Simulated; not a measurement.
**Mn started on a B site in zincblende BP, 64 atoms, charge +2**

All numbers below come from DFT, PBEsol, PAW, plane waves.

Command:

```sh
dft run in.yaml --threads 7 --pin off --max-ram 13300MiB --runs-dir r --events-out ev --progress --plain
```

The input less its lattice and atoms (starting moments on atoms near the defect: 2 μB in all):

```yaml
crystal:
  symmetry: { detect: false }
kpoints:
  mp_grid: { grid: [1, 1, 1], shift: [0.25, 0.25, 0.25] }
hamiltonian:
  xc: pbesol
total_charge: 2
magnetization:
  spin_polarized: true
scf:
  occupations: { method: fermi_dirac, width: 0.01 }
relax:
  f_tol: 0.03
  max_steps: 80
  escape_saddle: false
  adjacent_minimum: "off"
output:
  forces: true
  eigenvalues: true
  populations: true
  charged_corrections: { epsilon: 11 }
```

Start:

```xyz
64
Lattice="9.0404 0.0000 0.0000 0.0000 9.0404 0.0000 0.0000 0.0000 9.0404" Properties=species:S:1:pos:R:3 pbc="T T T"
B     0.0100    9.0287    9.0358
B     0.0003    0.0139    4.5269
B     0.0218    4.4923    0.0056
B     0.0136    4.5101    4.5048
B     4.5373    0.0261    0.0231
B     4.5588    0.0344    4.5715
B     4.5602    4.5023    9.0254
B     2.2480    2.2610    9.0403
B     2.2763    2.2551    4.5196
B     2.2475    6.7627    0.0164
B     2.2814    6.8014    4.5222
B     6.7822    2.2607    0.0256
B     6.7642    2.2512    4.5488
B     6.7512    6.7608    0.0090
B     6.7787    6.7653    4.5206
B     2.2212    9.0388    2.2843
B     2.3010    9.0353    6.7650
B     2.2553    4.5101    2.2756
B     2.2401    4.5486    6.7737
B     6.7816    0.0204    2.3013
B     6.7993    0.0397    6.7914
B     6.7837    4.5071    2.2546
B     6.7810    4.5427    6.7738
B     9.0303    2.2529    2.2807
B     0.0152    2.2551    6.8034
B     8.9905    6.7818    2.2264
B     0.0033    6.7824    6.8041
B     4.4933    2.2692    2.2762
B     4.5435    2.2637    6.7516
B     4.5386    6.7929    2.2673
B     4.5498    6.7887    6.7595
Mn    4.5375    4.5435    4.5032
P     1.1180    1.1569    1.1415
P     1.1248    1.0919    5.6340
P     1.1286    5.5987    1.1145
P     1.1264    5.6248    5.6605
P     5.6748    1.1404    1.1563
P     5.6546    1.1193    5.6724
P     5.6575    5.6385    1.1467
P     5.6581    5.6939    5.6429
P     3.4136    3.3785    1.1298
P     3.3400    3.4108    5.6516
P     3.3881    7.9429    1.1292
P     3.3758    7.8909    5.6328
P     7.9605    3.3824    1.1468
P     7.8912    3.3917    5.6701
P     7.9155    7.9070    1.1175
P     7.9163    7.9127    5.6086
P     3.3951    1.1085    3.3688
P     3.4177    1.1210    7.9227
P     3.3802    5.6289    3.3606
P     3.3973    5.6382    7.8971
P     7.9325    1.1315    3.3841
P     7.9232    1.1178    7.8939
P     7.8924    5.6343    3.3845
P     7.9034    5.6954    7.8688
P     1.1166    3.4081    3.3878
P     1.1453    3.3827    7.9290
P     1.1588    7.9145    3.3907
P     1.1227    7.8964    7.9391
P     5.6600    3.3719    3.3906
P     5.6158    3.3835    7.9033
P     5.6651    7.9214    3.3688
P     5.6419    7.9416    7.9515
```

Steps:

```tsv
step	energy less the first (eV)	largest force component (eV/Å)
start	0.000	3.152
1	-1.975	1.257
2	-2.325	0.247
3	-2.359	0.146
4	-2.369	0.066
5	-2.372	0.011
```

A structure on the way, about -2.33 eV from the start:

```xyz
64
Lattice="9.0404 0.0000 0.0000 0.0000 9.0404 0.0000 0.0000 0.0000 9.0404" Properties=species:S:1:pos:R:3 pbc="T T T"
B     0.0016    9.0368    9.0394
B     0.0038    0.0001    4.5369
B     0.0041    4.5311    0.0044
B     0.0055    4.5218    4.5219
B     4.5323    9.0345    9.0390
B     4.5262    0.0041    4.5257
B     4.5242    4.5193    9.0393
B     2.2609    2.2593    0.0051
B     2.2348    2.2348    4.5040
B     2.2592    6.7838    0.0032
B     2.2279    6.8292    4.5624
B     6.7840    2.2567    0.0053
B     6.8256    2.2232    4.5568
B     6.7844    6.7811    9.0362
B     6.8057    6.8031    4.5030
B     2.2621    0.0037    2.2646
B     2.2592    0.0010    6.7832
B     2.2354    4.5067    2.2364
B     2.2235    4.5551    6.8229
B     6.7837    0.0018    2.2595
B     6.7852    9.0386    6.7849
B     6.8290    4.5609    2.2238
B     6.8047    4.4997    6.8012
B     0.0059    2.2571    2.2597
B     0.0014    2.2573    6.7887
B     0.0011    6.7866    2.2576
B     9.0363    6.7806    6.7873
B     4.4994    2.2340    2.2328
B     4.5605    2.2234    6.8250
B     4.5594    6.8234    2.2258
B     4.5020    6.7992    6.8016
Mn    4.4735    4.4542    4.4661
P     1.1343    1.1306    1.1306
P     1.1239    1.1242    5.6617
P     1.1242    5.6632    1.1241
P     1.1172    5.6550    5.6569
P     5.6616    1.1222    1.1222
P     5.6558    1.1133    5.6536
P     5.6567    5.6553    1.1146
P     5.7230    5.7296    5.7195
P     3.3976    3.3953    1.1208
P     3.2642    3.2630    5.8081
P     3.3816    7.9289    1.1185
P     3.3979    7.9295    5.6600
P     7.9341    3.3776    1.1157
P     7.9297    3.3949    5.6584
P     7.9156    7.9105    1.1308
P     7.9184    7.9154    5.6586
P     3.3968    1.1225    3.3979
P     3.3806    1.1116    7.9326
P     3.2728    5.8010    3.2739
P     3.3960    5.6575    7.9296
P     7.9349    1.1117    3.3801
P     7.9107    1.1283    7.9127
P     7.9337    5.6609    3.3983
P     7.9171    5.6573    7.9142
P     1.1232    3.3960    3.3971
P     1.1143    3.3778    7.9346
P     1.1215    7.9303    3.3809
P     1.1323    7.9109    7.9126
P     5.8153    3.2621    3.2615
P     5.6599    3.3946    7.9291
P     5.6599    7.9300    3.3962
P     5.6606    7.9127    7.9154
```

End:

```xyz
64
Lattice="9.0404 0.0000 0.0000 0.0000 9.0404 0.0000 0.0000 0.0000 9.0404" Properties=species:S:1:pos:R:3 pbc="T T T"
B     0.0051    0.0025    0.0042
B     9.0368    9.0343    4.5378
B     9.0368    4.5361    9.0359
B     0.0060    4.5234    4.5252
B     4.5390    9.0345    9.0359
B     4.5263    0.0034    4.5253
B     4.5263    4.5235    0.0052
B     2.2652    2.2626    0.0147
B     2.2447    2.2417    4.5183
B     2.2601    6.7871    0.0035
B     2.2283    6.8285    4.5567
B     6.7901    2.2575    0.0033
B     6.8314    2.2256    4.5567
B     6.7834    6.7805    9.0358
B     6.7889    6.7861    4.5067
B     2.2650    0.0129    2.2641
B     2.2603    0.0017    6.7890
B     2.2447    4.5162    2.2436
B     2.2283    4.5552    6.8304
B     6.7900    0.0017    2.2591
B     6.7834    9.0340    6.7824
B     6.8313    4.5549    2.2273
B     6.7888    4.5052    6.7879
B     0.0156    2.2627    2.2642
B     0.0045    2.2575    6.7890
B     0.0044    6.7871    2.2590
B     9.0368    6.7806    6.7824
B     4.5196    2.2417    2.2435
B     4.5579    2.2256    6.8303
B     4.5580    6.8286    2.2273
B     4.5080    6.7862    6.7879
Mn    4.3949    4.3935    4.3942
P     1.1366    1.1341    1.1357
P     1.1221    1.1194    5.6653
P     1.1220    5.6631    1.1211
P     1.1228    5.6555    5.6572
P     5.6664    1.1194    1.1210
P     5.6585    1.1204    5.6574
P     5.6583    5.6554    1.1220
P     5.6749    5.6718    5.6738
P     3.4031    3.4001    1.1303
P     3.2703    3.2676    5.8405
P     3.3823    7.9401    1.1134
P     3.3994    7.9287    5.6627
P     7.9427    3.3798    1.1135
P     7.9313    3.3965    5.6627
P     7.9148    7.9121    1.1279
P     7.9107    7.9080    5.6603
P     3.4030    1.1285    3.4019
P     3.3824    1.1120    7.9417
P     3.2697    5.8394    3.2685
P     3.3993    5.6609    7.9304
P     7.9426    1.1120    3.3812
P     7.9151    1.1263    7.9140
P     7.9312    5.6608    3.3981
P     7.9107    5.6584    7.9097
P     1.1314    3.4001    3.4021
P     1.1146    3.3799    7.9418
P     1.1142    7.9401    3.3814
P     1.1289    7.9122    7.9140
P     5.8411    3.2675    3.2691
P     5.6637    3.3966    7.9304
P     5.6637    7.9287    3.3983
P     5.6613    7.9080    7.9099
```

The calculation finished and met its thresholds.

Time: 82 s of wall time on 7 threads of a Neoverse-V2 processor, on a host shared with other runs; peak host memory 2 GiB.

(1) How much energy did the relaxation gain, and which atom moved most?

The moment started at 2 μB and ended at 2.0 μB; no other spin state is shown. The one k point has no symmetry partners, which can distort the end along one axis.

Answers

(1) 2.37 eV in 5 steps, from a start with small random displacements; atom 51 (P) moved 0.25 Å, the median atom 0.04 Å (drift of the whole cell removed).
